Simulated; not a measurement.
input.yaml

```yaml
crystal:
  lattice:
    - [2.8913220498, 0.0, 0.0]
    - [0.0, 2.8913220498, 0.0]
    - [0.0, 0.0, 2.8913220498]
  atoms:
    - { symbol: Hf, position: [0.0, 0.0, 0.0] }
hamiltonian:
  xc: revpbe
  pseudopotentials:
    kind: paw
    paw:
      Hf: "pseudopotentials/Hf.paw"
basis:
  ecutwfc: 420
  fft_grid_basis: typed
kpoints:
  mp_grid: { grid: [11, 11, 11], shift: [0, 0, 0] }
magnetization:
  spin_polarized: false
scf:
  occupations: { method: fermi_dirac, width: 0.1 }
relax:
  max_steps: 60
  f_tol: 0.01
  cell: {}
```

Output

```
Engine: dft, aarch64-unknown-linux-gnu
Pseudopotentials: kind: paw
Pseudopotential: Hf, paw, valence charge 26, recommended cutoff 420 eV (normal) 
Functional definition: revPBE
  parameter kappa = 1.245
  parameter beta = 0.06672455060314922
  exchange = pbe_x(kappa = kappa, mu = beta*pi^2/3)
  correlation = pbe_c(beta = beta)
Crystal: 1 atoms, lattice volume = 24.171 Å³
Basis set: ecut = 420 eV, 461 PW (Γ), exchange–correlation on 40×40×40 points (8 copies of the dense FFT grid, shifted against one another)
Bands: 17, of which v1, the nominal top of the filled ones, is band 13 counted from 1 (12 counted from 0)
Symmetry: 48 space group operations
Space group: Pm-3m (ITA 221), of the structure as read, at distance tolerance 2.9e-5 Å
k-points: 56 of 1331
Non-local potential: Hf, projectors of the file, l = 0: 3, l = 1: 2, l = 2: 2, l = 3: 3
PAW form: soft (Blöchl's): semilocal exchange-correlation on the pseudo side does not see the compensation charge
PAW frozen core: Hf, regenerated for the run's functional, and the local potential with it (the file was generated under x = pbe(κ = 0.804, μ = 0.2195149727645171), c = pbe(β = 0.06672455060314922))
PAW one-centre angular grid: Hf, 590 points (default); XC on 64 Gauss nodes
Initial density: superposition of atomic densities (neutral atoms: chi_scale 0, normalization atom), corrected by the library's trained network
Initial wavefunctions: pseudopotential atomic-orbital guess
Functional: x = revpbe(κ = 1.245, μ = 0.2195149727645171), c = pbe(β = 0.06672455060314922)
SCF iter   1: F=—  HF=-15729.129225 eV  |F-HF|=—  |Δ(HF+E_count)|=         —  Δρ=3.14e-3  dr2=2.29e-3  ethr=1.77e-3  ⟨swp⟩=4.7  Hψ=4023  notcnv=0
SCF iter   2: F=—  HF=-15729.129188 eV  |F-HF|=—  |Δ(HF+E_count)|=   3.70e-5  Δρ=1.82e-3  dr2=8.64e-4  ethr=8.82e-6  ⟨swp⟩=2.2  Hψ=1876  notcnv=0
SCF iter   3: F=—  HF=-15729.129266 eV  |F-HF|=—  |Δ(HF+E_count)|=   7.86e-5  Δρ=5.86e-4  dr2=5.17e-5  ethr=3.32e-6  ⟨swp⟩=2.0  Hψ=1475  notcnv=0
SCF iter   4: F=—  HF=-15729.129091 eV  |F-HF|=—  |Δ(HF+E_count)|=   1.75e-4  Δρ=1.74e-4  dr2=3.84e-6  ethr=1.99e-7  ⟨swp⟩=3.1  Hψ=1894  notcnv=0
SCF iter   5: F=—  HF=-15729.129146 eV  |F-HF|=—  |Δ(HF+E_count)|=   5.50e-5  Δρ=6.97e-5  dr2=8.78e-7  ethr=1.48e-8  ⟨swp⟩=2.0  Hψ=1701  notcnv=0
SCF iter   6: F=-15729.129147 eV  HF=-15729.129147 eV  |F-HF|=3.25e-9  |Δ(HF+E_count)|=   1.74e-7  Δρ=1.24e-5  dr2=2.64e-8  ethr=3.85e-10  ⟨swp⟩=3.7  Hψ=4318  notcnv=0
SCF 1 converged in 6 iterations: F = -15729.129147 eV  dr2 = 2.64e-8
relax step   1: F+E_penalty+E_count = -15729.12914652 eV  Δ(F+E_penalty+E_count) = +0.000e0 eV  max|allowed force component| = 0.000e0 eV/Å  Δτ_max = 0.0000 Å  P = +3.813 GPa  Ω = 24.171 Å³  (6 SCF iters, dr2 threshold 1.00e-7 eV, accepted)
...
SCF 4 converged in 3 iterations: F = -15729.143289 eV  dr2 = 1.02e-8
relax step   4: F+E_penalty+E_count = -15729.14328858 eV  Δ(F+E_penalty+E_count) = -4.277e-5 eV  max|allowed force component| = 0.000e0 eV/Å  Δτ_max = 0.0000 Å  P = +0.008 GPa  Ω = 25.421 Å³  energy of the carried Pulay correction = -2.418e-4 eV  (3 SCF iters, dr2 threshold 6.71e-8 eV, accepted)
Initial wavefunctions: pseudopotential atomic-orbital guess (no wavefunctions were taken with the density)
iter 1 solved again at ethr=4.22e-9 eV; its pass at ethr=3.10e-3 eV (dr2=1.10e-6 eV) is discarded
SCF iter   1: F=—  HF=-15729.143490 eV  |F-HF|=—  |Δ(HF+E_count)|=         —  Δρ=5.74e-5  dr2=1.29e-7  ethr=4.22e-9  ⟨swp⟩=3.9  Hψ=7493  notcnv=0
SCF iter   2: F=—  HF=-15729.143514 eV  |F-HF|=—  |Δ(HF+E_count)|=   2.43e-5  Δρ=3.92e-5  dr2=2.14e-7  ethr=4.97e-10  ⟨swp⟩=3.0  Hψ=2088  notcnv=0
SCF iter   3: F=—  HF=-15729.143514 eV  |F-HF|=—  |Δ(HF+E_count)|=   8.96e-8  Δρ=1.67e-5  dr2=1.31e-8  ethr=4.97e-10  ⟨swp⟩=2.0  Hψ=1700  notcnv=0
SCF iter   4: F=—  HF=-15729.143514 eV  |F-HF|=—  |Δ(HF+E_count)|=   1.59e-8  Δρ=5.18e-6  dr2=1.36e-9  ethr=5.02e-11  ⟨swp⟩=2.0  Hψ=1697  notcnv=0
SCF iter   5: F=—  HF=-15729.143514 eV  |F-HF|=—  |Δ(HF+E_count)|=   2.49e-9  Δρ=4.27e-7  dr2=1.24e-11  ethr=5.23e-12  ⟨swp⟩=3.0  Hψ=1729  notcnv=0
SCF iter   6: F=-15729.143514 eV  HF=-15729.143514 eV  |F-HF|=3.64e-12  |Δ(HF+E_count)|=  2.91e-11  Δρ=5.15e-8  dr2=1.95e-13  ethr=1.00e-12  ⟨swp⟩=5.6  Hψ=4421  notcnv=0
SCF 5 converged in 6 iterations: F = -15729.143514 eV  dr2 = 1.95e-13
relax step   5: F+E_penalty+E_count = -15729.14351392 eV  Δ(F+E_penalty+E_count) = -2.253e-4 eV  max|allowed force component| = 0.000e0 eV/Å  Δτ_max = 0.0000 Å  P = +0.003 GPa  Ω = 25.421 Å³  stress off target by 3.36e-3 GPa  SCF on the basis re-selected at this cell (its energy is not comparable with the rows above)  (6 SCF iters)
basis re-selected at this cell: Δ(F+E_penalty+E_count) = -2.253e-4 eV, ΔP = -0.005 GPa vs the last step (what re-selecting the basis moved, of the pressure what is left beyond the Pulay correction that the steps carried, after the strain that the cell walked since its last selection, with what the two solves' SCF thresholds leave and, on support functions, any second-order correction that the steps lacked; it is no measure of the basis error at this ecutwfc). This SCF's stress stands 3.36e-3 GPa from its target on what of the cell is left free (relax.cell.stress_tol is 5.00e-2 GPa) and its largest allowed force component is 0.00e0 eV/Å (relax.f_tol is 1.00e-2 eV/Å): within both
SCF converged after 6 iterations
Free energy (F): -15729.143514 eV
Harris-Foulkes:  -15729.143514 eV  (|F-HF|=3.64e-12)
Internal energy: -15729.082860 eV  (E = F + TS)
E sigma→0 (E₀):  -15729.113187 eV
Entropy (-TS):   -0.060654 eV (-60.654 meV/atom)
Fermi energy:    16.903655 eV
--- Per-component energies (eV) ---
  E_band       = -36.945456
  E_kinetic    = 425.334811
  E_local      = -5577.952709  (includes V_loc(G=0)·N_el)
  E_nonlocal   = -1245.486527
  E_hartree    = 2602.380888
  E_xc         = -300.153765
  E_vxc        = -265.714972  (∫ρ·V_xc dr)
  E_paw        = -6936.564939  (= ΣΔE_a)
  E_vpaw       = 1422.112188  (= ΣTr[D̂ρ^β])
  E_aug_tail   = -0.000001  (compensation charges beyond the density's cutoff)
  E_ewald      = -4696.508449
  E_core_change = -0.132168  (= ΣΔE_core)
  E_smearing   = -0.060654  (= −TS)
  E_closure    = 0.000000  (closes the sum)
  Σ components = -15729.143514   (vs F -15729.143514, Δ=0.00e0)
--- Forces (eV/Å), atoms counted from 1 ---
  atom   1  Hf     0.00000000    -0.00000000     0.00000000
  max |Σ_I F_I| component: 8.22e-33 eV/Å
--- Stress (GPa, compression-positive) ---
        0.003357      -0.000000       0.000000
       -0.000000       0.003357       0.000000
        0.000000       0.000000       0.003357
  P = ⅓ Tr σ = 0.0034 GPa (0.034 kbar)
--- Relaxed structure (4 steps of the walk, 4 accepted, 1 SCFs on fresh bases) ---
  F+E_penalty+E_count = -15729.14351392 eV   max|allowed force component| = 0.000e0 eV/Å   (the final SCF, on the basis selected at the relaxed cell)
  cell:  # Å, volume = 25.4211 Å³
    - [2.940344822592742, -5.7777898331617076e-34, -6.419766481290786e-34]
    - [-1.0913603018194335e-33, 2.940344822592742, 0.0]
    - [6.419766481290786e-34, 0.0, 2.940344822592742]
  atoms:
    - { symbol: Hf, position: [0.0, 0.0, 0.0] }
```

Time and hardware: the revPBE relaxation behind this took 3.3 s (wall time) on 2 threads (processor not recorded). The program was a development build.
